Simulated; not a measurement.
Input

```yaml
crystal:
  lattice:
    - [-1.5348623127, 1.8556056053, 1.3655773808]
    - [1.8556056053, -1.5348623127, 1.3655773808]
    - [3.3118703862, 3.3118703862, -0.778135453]
  atoms:
    - { symbol: Pt, position: [0.0417351926, 0.9582648074, 1.0] }
    - { symbol: Pt, position: [0.7082648074, 0.2917351926, 0.5] }
hamiltonian:
  xc: pbesol
  pseudopotentials:
    kind: paw
    paw:
      Pt: "pseudopotentials/Pt.paw"
basis:
  ecutwfc: 420
  fft_grid_basis: typed
kpoints:
  mp_grid: { grid: [15, 15, 8], shift: [0, 0, 0] }
magnetization:
  spin_polarized: false
scf:
  occupations: { method: fermi_dirac, width: 0.1 }
  lower_state_search: "off"
output:
  stress: true
  write_density: true
  write_potential: true
  elf: true
  volumetric_format: npy
```

Output

```
Warning: the record states the generating functional pbe (its physics header spells it `PBE`), which answers neither for hamiltonian.xc's functional nor for the pbesol family's — results may be inconsistent (PPs are generated against a specific XC)
Engine: dft, aarch64-unknown-linux-gnu
Pseudopotentials: kind: paw
Pseudopotential: Pt, paw, valence charge 18, recommended cutoff 420 eV (normal) 
Functional definition: PBEsol
  exchange = pbesol_x
  correlation = pbesol_c
Crystal: 2 atoms, lattice volume = 31.514 Å³
Basis set: ecut = 420 eV, 603 PW (Γ)
Bands: 22, of which v1, the nominal top of the filled ones, is band 18 counted from 1 (17 counted from 0)
Symmetry: 4 space group operations
Space group: C2/c (ITA 15), of the structure as read, at distance tolerance 3.2e-5 Å
k-points: 488 of 1800
Non-local potential: Pt, projectors of the file, l = 0: 3, l = 1: 2, l = 2: 2, l = 3: 1
PAW form: soft (Blöchl's): semilocal exchange-correlation on the pseudo side does not see the compensation charge
PAW frozen core: Pt, regenerated for the run's functional, and the local potential with it (the file was generated under x = pbe(κ = 0.804, μ = 0.2195149727645171), c = pbe(β = 0.06672455060314922))
PAW one-centre angular grid: Pt, 590 points (default); XC on 64 Gauss nodes
Initial density: superposition of atomic densities (neutral atoms: chi_scale 0, normalization atom), corrected by the library's trained network
Initial wavefunctions: pseudopotential atomic-orbital guess
Functional: x = pbesol(κ = 0.804, μ = 0.12345679012345678), c = pbesol(β = 0.046)
SCF iter   1: F=—  HF=-24767.534496 eV  |F-HF|=—  |Δ(HF+E_count)|=         —  Δρ=8.39e-3  dr2=1.57e-2  ethr=1.77e-3  ⟨swp⟩=4.9  Hψ=40829  notcnv=0
SCF iter   2: F=—  HF=-24767.533051 eV  |F-HF|=—  |Δ(HF+E_count)|=   1.44e-3  Δρ=4.23e-3  dr2=4.02e-3  ethr=4.37e-5  ⟨swp⟩=2.3  Hψ=18040  notcnv=0
SCF iter   3: F=—  HF=-24767.532241 eV  |F-HF|=—  |Δ(HF+E_count)|=   8.10e-4  Δρ=6.25e-4  dr2=6.80e-5  ethr=1.12e-5  ⟨swp⟩=2.0  Hψ=15295  notcnv=0
SCF iter   4: F=—  HF=-24767.532251 eV  |F-HF|=—  |Δ(HF+E_count)|=   9.60e-6  Δρ=1.02e-4  dr2=2.82e-6  ethr=1.89e-7  ⟨swp⟩=1.7  Hψ=14334  notcnv=0
SCF iter   5: F=—  HF=-24767.532251 eV  |F-HF|=—  |Δ(HF+E_count)|=   1.78e-8  Δρ=2.83e-5  dr2=1.59e-7  ethr=7.82e-9  ⟨swp⟩=1.9  Hψ=18065  notcnv=0
SCF iter   6: F=-24767.532251 eV  HF=-24767.532251 eV  |F-HF|=3.33e-9  |Δ(HF+E_count)|=   3.05e-8  Δρ=6.44e-6  dr2=1.03e-8  ethr=2.78e-10  ⟨swp⟩=7.1  Hψ=61978  notcnv=0
SCF 1 converged in 6 iterations: F = -24767.532251 eV  dr2 = 1.03e-8
SCF converged after 6 iterations
Free energy (F): -24767.532251 eV
Harris-Foulkes:  -24767.532251 eV  (|F-HF|=3.33e-9)
Internal energy: -24767.413789 eV  (E = F + TS)
E sigma→0 (E₀):  -24767.473020 eV
Entropy (-TS):   -0.118462 eV (-59.231 meV/atom)
Fermi energy:    21.887551 eV
--- Per-component energies (eV) ---
  E_band       = -303.737374
  E_kinetic    = 1273.065081
  E_local      = -3046.406207  (includes V_loc(G=0)·N_el)
  E_nonlocal   = 406.145008
  E_hartree    = 1124.178697
  E_xc         = -519.501505
  E_vxc        = -603.258031  (∫ρ·V_xc dr)
  E_paw        = -18632.464885  (= ΣΔE_a)
  E_vpaw       = -581.636157  (= ΣTr[D̂ρ^β])
  E_aug_tail   = 0.000392  (compensation charges beyond the density's cutoff)
  E_ewald      = -5373.004331
  E_core_change = 0.573962  (= ΣΔE_core)
  E_smearing   = -0.118462  (= −TS)
  E_closure    = 0.000000  (closes the sum)
  Σ components = -24767.532251   (vs F -24767.532251, Δ=0.00e0)
--- Stress (GPa, compression-positive) ---
       -9.669994       0.585852      -0.138775
        0.585852      -9.669994      -0.138775
       -0.138775      -0.138775     -10.239183
  P = ⅓ Tr σ = -9.8597 GPa (-98.597 kbar)
--- Band table (eV; the first three rows and the last of 488) ---
  k-point 0: bands = ["-76.4897", "-76.4690", "-30.7575", "-30.5327", "-30.5325", "-30.4890", "-30.4889", "-30.4111", "12.0704", "14.7897", "17.9793", "18.4385", "18.4407", "18.8273", "18.8281", "19.9798", "19.9828", "21.1402", "21.6458", "21.6480", "26.6892", "36.8399"]
  k-point 1: bands = ["-76.4889", "-76.4698", "-30.7446", "-30.5311", "-30.5309", "-30.4907", "-30.4906", "-30.4246", "12.2077", "14.7719", "17.9412", "18.4142", "18.4162", "18.7843", "18.7851", "20.0871", "20.0901", "20.5200", "21.6200", "21.6219", "27.5632", "36.4353"]
  k-point 2: bands = ["-76.4866", "-76.4721", "-30.7076", "-30.5263", "-30.5262", "-30.4954", "-30.4954", "-30.4628", "12.6029", "14.6783", "17.8522", "18.3753", "18.3771", "18.6746", "18.6755", "19.3634", "20.3617", "20.3644", "21.5278", "21.5288", "29.5003", "35.9549"]
  k-point 487: bands = ["-76.4569", "-76.4569", "-30.8940", "-30.8940", "-30.6010", "-30.6010", "-30.5173", "-30.5173", "15.3116", "15.3116", "16.6831", "16.6831", "20.0181", "20.0181", "20.9278", "20.9278", "22.2075", "22.2075", "23.3482", "23.3482", "28.5381", "28.5381"]
```

Command:

```sh
dft run input.yaml --threads 2 --pin off --max-ram 5120MiB --backend cpu --events-out ev --progress --plain --runs-dir out
```

On 2 threads of Arm Neoverse V2 (shared host) this took about 7.7 s of wall time and 15 s of CPU time.
